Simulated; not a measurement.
Formation energy of TaSe2

```yaml
crystal:
  lattice:
    - [1.73556, 1.00203, 7.09899]
    - [-1.73556, 1.00203, 7.09899]
    - [0.00000, -2.00405, 7.09899]
  atoms:
    - { symbol: Ta, position: [0.99990, 0.99990, 0.99990] }
    - { symbol: Se, position: [0.74525, 0.74525, 0.74525] }
    - { symbol: Se, position: [0.58785, 0.58785, 0.58785] }
```

The cell comes from a relaxation on PAW files under the same functional, begun from a database entry that needn't be the ground state.

Level of theory: DFT with PBE, scalar-relativistic, in the program; a Γ-centred 12×12×12 k mesh, Fermi–Dirac smearing of 0.05 eV, spin-polarised from start moments Ta1 1 μB. LAPW: all electrons, basis error target 0.5 meV/atom; PAW: frozen-core files, cutoff 420 eV.

The elements are taken as Se trigonal Se, Ta bcc, each relaxed on PAW files under the same functional and computed by the same method as the compound; zero-point and thermal terms are left out. PBE lacks dispersion, which leaves layered or molecular solids underbound, be they references or the compound itself.

The start moments died away, and the runs ended non-magnetic. Spin–orbit coupling is left out, which matters for the heavy atoms.

Question: Give the formation energy by each method, with the residual pressure at this cell and the LAPW gap.

Answer: 

| method | ΔE(formation) (eV/atom) | P at this cell (GPa) | gap (eV) |
| --- | --- | --- | --- |
| LAPW | -0.819 | 0.07 | 0.00 |
| PAW | -0.822 | 0.01 | – |

Question: Give the LAPW value for one formula unit in kJ/mol.

Answer: -0.819 eV/atom × 3 atoms × 96.485 kJ/(mol·eV) = -237.1 kJ/mol, at zero temperature and without zero-point motion.

Time and hardware: of two timed runs behind this (inputs of 3 atoms), the shorter needed 80 s of wall time and the longer 14 min, on one thread of Intel Xeon Platinum 8488C (Sapphire Rapids). Launch command: `dft run input.yaml --threads 1 --pin off --max-ram 3072MiB --backend cpu --events-out ev --progress --plain --runs-dir out`. The hosts were shared, so the times are rough. The program was a development build.
